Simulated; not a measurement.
This run works on a generated trial structure, not on a known crystal.

Input and command of a plane-wave DFT calculation:

```yaml
crystal:
  lattice:
    - [3.5523298902, 0.0, 0.0]
    - [-1.7761649451, 3.0764079275, 0.0]
    - [0.0, 0.0, 5.5805725619]
  atoms:
    - { symbol: Zr, position: [0.3333333333, 0.6666666667, 0.2746969227] }
    - { symbol: Zr, position: [0.6666666667, 0.3333333333, 0.7253030773] }
    - { symbol: S, position: [0.0, 0.0, 0.0] }
basis:
  ecutwfc: 420
kpoints:
  mp_grid: { grid: [18, 18, 8] }
hamiltonian:
  xc: pbe
scf:
  occupations: { method: gaussian, width: 0.1 }
output:
  forces: true
  stress: true
  eigenvalues: true
  write_density: true
  write_potential: true
  elf: true
  volumetric_format: npy
relax:
  adjacent_minimum: "off"
  f_tol: 0.01
  max_steps: 80
  cell: { stress_tol: 0.05 }
```

```bash
dft run input.yaml --threads 1 --pin off --max-ram 2560MiB --backend cpu --events-out ev --progress --plain --runs-dir out
```

Processor: Arm Neoverse V1, 1 thread, on a host shared with other jobs.

Estimate time, memory and problem size.

About 120 s, peak memory 0.54 GiB. It solves 19 bands at 266 k points (after reduction by symmetry) with about 1177 plane waves (on the last cell), in 33 SCF iterations over 6 ionic steps.
